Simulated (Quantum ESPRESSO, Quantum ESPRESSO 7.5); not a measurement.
# hBN, 2 layers, AA' stacking against a metal electrode, stepped through the charge of the slab

What law, if any, do the results for hBN, 2 layers, AA' stacking against a metal electrode follow against the charge of the slab?

Program: Quantum ESPRESSO 7.5. Level of theory: plane-wave DFT, PBE, GBRV ultrasoft pseudopotentials (geometry by pw.x at PBE-D3(BJ), GBRV ultrasoft). Results are calculated unless marked as measured.

## (1) The structure

The cell holds 4 atoms: 2 N and 2 B. Its edges and angles: a = 2.512 Å, b = 2.512 Å, c = 19.200 Å, α = 90.0°, β = 90.0°, γ = 120.0°. It derives from BN. Vacuum lies along c.

Set-up: The slab is relaxed neutral under PBE-D3(BJ), then held. ESM with bc3: vacuum below and a metal electrode about 6 Å above the top atoms. Fermi-Dirac smearing of 0.004 Ry and a dense mesh. Charges are set per cell from the starting area.

Members 2, 3, 4.5, 6, 7 and 8 took the same steps and show in the table alone.

## (2) Relaxing cell and ions of the reference

What the set-up leaves free in this member is relaxed.

ref.relax.in reads:

```
&control
  prefix = 'ref.relax'
  outdir = './out'
  pseudo_dir = './pseudo'
  nstep = 80
  forc_conv_thr = 0.0004
  calculation = 'vc-relax'
  etot_conv_thr = 1e-06
/
&system
  ibrav = 0
  nat = 4
  ntyp = 2
  ecutwfc = 50
  ecutrho = 250
  vdw_corr = 'grimme-d3'
  dftd3_version = 4
  occupations = 'smearing'
  smearing = 'fd'
  degauss = 0.004
/
&electrons
  conv_thr = 1e-09
  mixing_beta = 0.4
  electron_maxstep = 120
  mixing_mode = 'plain'
/
&ions
/
&cell
  cell_dofree = '2Dxy'
  press_conv_thr = 0.3
/
ATOMIC_SPECIES
  N   14.0070  n_pbe_v1.2.uspp.F.UPF
  B   10.8100  b_pbe_v1.4.uspp.F.UPF
CELL_PARAMETERS angstrom
  2.51200000000000 0.00000000000000 0.00000000000000
  -1.25600000000000 2.17545581430651 0.00000000000000
  0.00000000000000 0.00000000000000 19.20000000000000
ATOMIC_POSITIONS crystal
  N   0.666666666700 0.333333333300 0.416666666667
  B   0.333333333300 0.666666666700 0.416666666667
  N   0.333333333300 0.666666666700 0.583333333333
  B   0.666666666700 0.333333333300 0.583333333333
K_POINTS automatic
  12 12 1 0 0 0
```

Command:

```console
> OMP_NUM_THREADS=1 mpirun -n 4 pw.x -nk 4 -in ref.relax.in > ref.relax.out
```

The log of the run:

```text
Program PWSCF v.7.5 starts
[citation notice left out]

     Parallel version (MPI & OpenMP), running on       4 processor cores
     Number of MPI processes:                 4
     Threads/MPI process:                     1

     MPI processes distributed on     1 nodes
[...]
Current dimensions of program PWSCF are:
     Max number of different atomic species (ntypx) = 10
     Max number of k-points (npk) =  40000
     Max angular momentum in pseudopotentials (lmaxx) =  4
     Message from routine setup:
     using ibrav=0 with symmetry is DISCOURAGED, use correct ibrav instead

     K-points division:     npool     =       4
     Subspace diagonalization in iterative solution of the eigenvalue problem:
     a serial algorithm will be used

     G-vector sticks info
     --------------------
     sticks:   dense  smooth     PW     G-vecs:    dense   smooth      PW
     Sum         379     313     97                47085    33979    5947

     Using Slab Decomposition

     bravais-lattice index     =            0
     lattice parameter (alat)  =       4.7470  a.u.
     unit-cell volume          =     708.0562 (a.u.)^3
     number of atoms/cell      =            4
     number of atomic types    =            2
     number of electrons       =        16.00
     number of Kohn-Sham states=           12
     kinetic-energy cutoff     =      50.0000  Ry
     charge density cutoff     =     250.0000  Ry
     scf convergence threshold =      1.0E-09
     mixing beta               =       0.4000
     number of iterations used =            8  plain     mixing
     energy convergence thresh.=      1.0E-06
     force convergence thresh. =      4.0E-04
     press convergence thresh. =      3.0E-01
     Exchange-correlation=  SLA  PW   PBX  PBC
                           (   1   4   3   4   0   0   0)
     nstep                     =           80

     celldm(1)=   4.746992  celldm(2)=   0.000000  celldm(3)=   0.000000
     celldm(4)=   0.000000  celldm(5)=   0.000000  celldm(6)=   0.000000

     crystal axes: (cart. coord. in units of alat)
               a(1) = (   1.000000   0.000000   0.000000 )
               a(2) = (  -0.500000   0.866025   0.000000 )
               a(3) = (   0.000000   0.000000   7.643312 )

     reciprocal axes: (cart. coord. in units 2 pi/alat)
               b(1) = (  1.000000  0.577350 -0.000000 )
               b(2) = (  0.000000  1.154701  0.000000 )
               b(3) = (  0.000000 -0.000000  0.130833 )

     PseudoPot. # 1 for N  read from file:
     ./pseudo/n_pbe_v1.2.uspp.F.UPF
     Pseudo is Ultrasoft + core correction, Zval =  5.0
     Generated by new atomic code, or converted to UPF format
     Using radial grid of  729 points,  4 beta functions with:
                l(1) =   0
                l(2) =   0
                l(3) =   1
                l(4) =   1
     Q(r) pseudized with  8 coefficients,  rinner =    0.900   0.900   0.900

     PseudoPot. # 2 for B  read from file:
     ./pseudo/b_pbe_v1.4.uspp.F.UPF
     Pseudo is Ultrasoft + core correction, Zval =  3.0
     Generated by new atomic code, or converted to UPF format
     Using radial grid of  781 points,  4 beta functions with:
                l(1) =   0
                l(2) =   0
                l(3) =   1
                l(4) =   1
     Q(r) pseudized with  8 coefficients,  rinner =    1.100   1.100   1.100

     atomic species   valence    mass     pseudopotential
     N                 5.00    14.00700     N ( 1.00)
     B                 3.00    10.81000     B ( 1.00)

     12 Sym. Ops., with inversion, found

   Cartesian axes

     site n.     atom                  positions (alat units)
         1        N      tau(   1) = (   0.5000000   0.2886751   3.1847134  )
         2        B      tau(   2) = (  -0.0000000   0.5773503   3.1847134  )
         3        N      tau(   3) = (  -0.0000000   0.5773503   4.4585987  )
         4        B      tau(   4) = (   0.5000000   0.2886751   4.4585987  )

     --------------------------------------------
     DFT-D3 Dispersion Correction (3-body terms):
     --------------------------------------------
       Reference C6 values for interpolation:

         atom   Coordination number   C6
         B          0.000           214.36
         B          0.971           150.74
         B          1.944           106.23
         B          2.913            62.89
         B          4.586            56.06
         N          0.000            50.54
         N          0.994            44.25
         N          2.014            39.35
         N          2.990            31.16

       Values used:

         atom   Coordination number  R0_AB[au]  C6      C8
         N          3.135            2.478     31.22    688.68
         B          3.331            3.039     62.89   2506.11
         N          3.135            2.478     31.22    688.68
         B          3.331            3.039     62.89   2506.11

         Molecular C6 ( Ry / a.u.^6 ) =       724.32

     number of k points=    19  Fermi-Dirac smearing, width (Ry)=  0.0040
                       cart. coord. in units 2pi/alat
        k(    1) = (   0.0000000   0.0000000   0.0000000), wk =   0.0138889
        k(    2) = (   0.0000000   0.0962250   0.0000000), wk =   0.0833333
        k(    3) = (   0.0000000   0.1924501   0.0000000), wk =   0.0833333
        k(    4) = (   0.0000000   0.2886751   0.0000000), wk =   0.0833333
        k(    5) = (   0.0000000   0.3849002   0.0000000), wk =   0.0833333
        k(    6) = (   0.0000000   0.4811252   0.0000000), wk =   0.0833333
        k(    7) = (   0.0000000  -0.5773503   0.0000000), wk =   0.0416667
        k(    8) = (   0.0833333   0.1443376   0.0000000), wk =   0.0833333
        k(    9) = (   0.0833333   0.2405626   0.0000000), wk =   0.1666667
        k(   10) = (   0.0833333   0.3367877   0.0000000), wk =   0.1666667
[...]
k(   19) = (   0.3333333   0.5773503   0.0000000), wk =   0.0277778

     Dense  grid:    47085 G-vectors     FFT dimensions: (  24,  24, 192)

     Smooth grid:    33979 G-vectors     FFT dimensions: (  24,  24, 180)

     Estimated max dynamical RAM per process >      45.92 MB

     Estimated total dynamical RAM >     149.18 MB

     Initial potential from superposition of free atoms

     starting charge      15.9994, renormalised to      16.0000

     negative rho (up, down):  2.035E-04 0.000E+00
     Starting wfcs are   16 randomized atomic wfcs

     total cpu time spent up to now is        2.2 secs

     per-process dynamical memory:    41.4 Mb

     Self-consistent Calculation

[...]
CELL_PARAMETERS (angstrom)
   2.506443530   0.000000000   0.000000000
  -1.253221765   2.170643770   0.000000000
   0.000000000   0.000000000  19.200000000

ATOMIC_POSITIONS (crystal)
N                0.6666666667        0.3333333333        0.4165185105
B                0.3333333333        0.6666666667        0.4166397148
N                0.3333333333        0.6666666667        0.5834814895
B                0.6666666667        0.3333333333        0.5833602852

[...]
NEW-OLD atomic charge density approx. for the potential
     New effective cutoffs (rho, wfc):  250.86   50.21

     negative rho (up, down):  2.941E-04 0.000E+00

     total cpu time spent up to now is        9.4 secs

     per-process dynamical memory:    45.6 Mb

     Self-consistent Calculation

     iteration #  1     ecut=    50.00 Ry     beta= 0.40
     Davidson diagonalization with overlap
     ethr =  1.00E-06,  avg # of iterations =  2.0

     Threshold (ethr) on eigenvalues was too large:
     Diagonalizing with lowered threshold

     Davidson diagonalization with overlap
     ethr =  4.66E-08,  avg # of iterations =  2.0

     negative rho (up, down):  2.944E-04 0.000E+00

     total cpu time spent up to now is       10.1 secs

     total energy              =     -53.47308947 Ry
     estimated scf accuracy    <       0.00000885 Ry

[...]
iteration #  7     ecut=    50.00 Ry     beta= 0.40
[...]
negative rho (up, down):  2.951E-04 0.000E+00

[...]
End of self-consistent calculation

[...]
the Fermi energy is    -0.3029 ev

!    total energy              =     -53.47309067 Ry
     estimated scf accuracy    <          2.3E-11 Ry
     smearing contrib. (-TS)   =      -0.00000000 Ry
     internal energy E=F+TS    =     -53.47309067 Ry

     The total energy is F=E-TS. E is the sum of the following terms:
     one-electron contribution =    -505.11847356 Ry
     hartree contribution      =     256.82271900 Ry
     xc contribution           =     -16.95586940 Ry
     ewald contribution        =     211.80995301 Ry
     DFT-D3 Dispersion         =      -0.03141971 Ry

     convergence has been achieved in   7 iterations

     negative rho (up, down):  2.951E-04 0.000E+00

     Forces acting on atoms (cartesian axes, Ry/au):

     atom    1 type  1   force =    -0.00000000   -0.00000000   -0.00107522
     atom    2 type  2   force =    -0.00000000   -0.00000000   -0.00117986
     atom    3 type  1   force =     0.00000000   -0.00000000    0.00107522
     atom    4 type  2   force =     0.00000000    0.00000000    0.00117986

     Total force =     0.002258     Total SCF correction =     0.000002

     Computing stress (Cartesian axis) and pressure

     negative rho (up, down):  2.951E-04 0.000E+00
          total   stress  (Ry/bohr**3)                   (kbar)     P=        0.99
   0.00000295   0.00000000   0.00000000            0.43        0.00        0.00
  -0.00000000   0.00000295   0.00000000           -0.00        0.43        0.00
  -0.00000000  -0.00000000   0.00001428           -0.00       -0.00        2.10

     Energy error            =      2.1E-05 Ry
     Gradient error          =      1.2E-03 Ry/Bohr
     Cell gradient error     =      4.3E-01 kbar

     number of scf cycles    =   3
     number of bfgs steps    =   2

     enthalpy           old  =     -53.4730699252 Ry
     enthalpy           new  =     -53.4730906653 Ry

     CASE: enthalpy          _new < enthalpy          _old

     new trust radius        =       0.0018835022 bohr
     new conv_thr            =            2.9E-11 Ry

     new unit-cell volume =    704.72685 a.u.^3 (   104.42975 Ang^3 )
     density =      0.78923 g/cm^3

CELL_PARAMETERS (angstrom)
   2.506087207   0.000000000   0.000000000
  -1.253043604   2.170335186   0.000000000
   0.000000000   0.000000000  19.200000000

ATOMIC_POSITIONS (crystal)
N                0.6666666667        0.3333333333        0.4164665987
B                0.3333333333        0.6666666667        0.4165970402
N                0.3333333333        0.6666666667        0.5835334013
B                0.6666666667        0.3333333333        0.5834029598

[...]
NEW-OLD atomic charge density approx. for the potential
     New effective cutoffs (rho, wfc):  250.93   50.22

     negative rho (up, down):  2.946E-04 0.000E+00

     total cpu time spent up to now is       12.5 secs

     per-process dynamical memory:    45.6 Mb

[...]
!    total energy              =     -53.47309731 Ry
[...]
Total force =     0.002242     Total SCF correction =     0.000000
[...]
number of bfgs steps    =   3
[...]
WARNING: bfgs curvature condition failed, Theta= 0.918
     new trust radius        =       0.0020718524 bohr
[...]
!    total energy              =     -53.47310508 Ry
[...]
Total force =     0.002225     Total SCF correction =     0.000003
[...]
number of bfgs steps    =   4
[...]
new trust radius        =       0.0031077787 bohr
[...]
!    total energy              =     -53.47311710 Ry
[...]
Total force =     0.002193     Total SCF correction =     0.000005
[...]
number of bfgs steps    =   5
[...]
new trust radius        =       0.0046616680 bohr
[...]
!    total energy              =     -53.47313515 Ry
[...]
Total force =     0.002138     Total SCF correction =     0.000009
[...]
number of bfgs steps    =   6
[...]
new trust radius        =       0.0069925020 bohr
[...]
!    total energy              =     -53.47316151 Ry
[...]
Total force =     0.002048     Total SCF correction =     0.000008
[...]
number of bfgs steps    =   7
[...]
new trust radius        =       0.0104887530 bohr
[...]
!    total energy              =     -53.47319867 Ry
[...]
Total force =     0.001902     Total SCF correction =     0.000005
[...]
number of bfgs steps    =   8
[...]
new trust radius        =       0.0157331295 bohr
[...]
!    total energy              =     -53.47324810 Ry
[...]
Total force =     0.001679     Total SCF correction =     0.000006
[...]
number of bfgs steps    =   9
[...]
new trust radius        =       0.0235996943 bohr
[...]
!    total energy              =     -53.47330837 Ry
[...]
Total force =     0.001350     Total SCF correction =     0.000016
[...]
number of bfgs steps    =  10
[...]
new trust radius        =       0.0353995414 bohr
[...]
!    total energy              =     -53.47337047 Ry
[...]
Total force =     0.000876     Total SCF correction =     0.000012
[...]
number of bfgs steps    =  11
[...]
new trust radius        =       0.0500689887 bohr
[...]
Self-consistent Calculation

     iteration #  1     ecut=    50.00 Ry     beta= 0.40
     Davidson diagonalization with overlap
     ethr =  1.00E-06,  avg # of iterations =  6.1

     negative rho (up, down):  3.114E-04 0.000E+00

     total cpu time spent up to now is       42.5 secs

     total energy              =     -53.47304750 Ry
     estimated scf accuracy    <       0.00192316 Ry

[...]
iteration #  7     ecut=    50.00 Ry     beta= 0.40
[...]
[key lines of the parts left out:]
total energy              =     -53.47340722 Ry
the Fermi energy is    -0.3073 ev
convergence has been achieved in   9 iterations
```

Run time: 55 s. Hardware: 4 MPI ranks of AMD EPYC 7B13 (Zen 3), shared host; peak memory 0.38 GiB; 3.7 min of CPU time.

Step by step:

| step | energy less that of the first step (eV) | largest force (eV/Å) | volume (Å³) |
| --- | --- | --- | --- |
| 1 | 0.0000 | 0.0630 | 104.92 |
| 2 | -0.0010 | 0.0426 | 104.65 |
| 3 | -0.0013 | 0.0303 | 104.46 |
| 4 | -0.0014 | 0.0326 | 104.43 |
| 5 | -0.0015 | 0.0338 | 104.41 |
| 6 | -0.0017 | 0.0345 | 104.40 |
| 7 | -0.0019 | 0.0348 | 104.39 |
| 8 | -0.0023 | 0.0343 | 104.38 |
| 9 | -0.0028 | 0.0327 | 104.37 |
| 10 | -0.0035 | 0.0296 | 104.37 |
| 11 | -0.0043 | 0.0243 | 104.38 |
| 12 | -0.0051 | 0.0159 | 104.41 |
| 13 | -0.0056 | 0.0032 | 104.46 |
| 14 | -0.0056 | 0.0012 | 104.48 |
| 15 | -0.0054 | 0.0013 | 104.48 |

| cell as run | before | after | change |
| --- | --- | --- | --- |
| a (Å) | 2.512 | 2.507 | -0.2 % |
| b (Å) | 2.512 | 2.507 | -0.2 % |

The atoms that moved most (Å, along periodic axes as changes of fractional coordinates times the final cell, across vacuum about the mean position):

```csv
atom,dx,dy,dz,length
N1,0.000,0.000,-0.087,0.087
N3,0.000,0.000,0.087,0.087
B2,0.000,0.000,-0.085,0.085
B4,0.000,0.000,0.085,0.085
```

 The last row is no step: it is a fresh SCF in the final cell with a new plane-wave basis, +0 meV from the row before.

This step gave:

```
free energy  : -727.5426 eV
Fermi energy : -0.3149 eV
```

(Part 1 of 3 ends here.)

[Logs are printed without paths, hosts, clocks, repeated set-up lines and the standing remarks that a program may print on its own settings, such as how far it seeks lower states.]

[Hosts, paths, dates, database ids (printed as entryN), source tags and the programs' standing remarks are cut or masked in the printed files.]

[Maps of the electrostatic potential energy from the unnamed code leave out the sawtooth potential of an applied field or a dipole correction, so their vacuum need not be flat; planar profiles and work functions include it.]
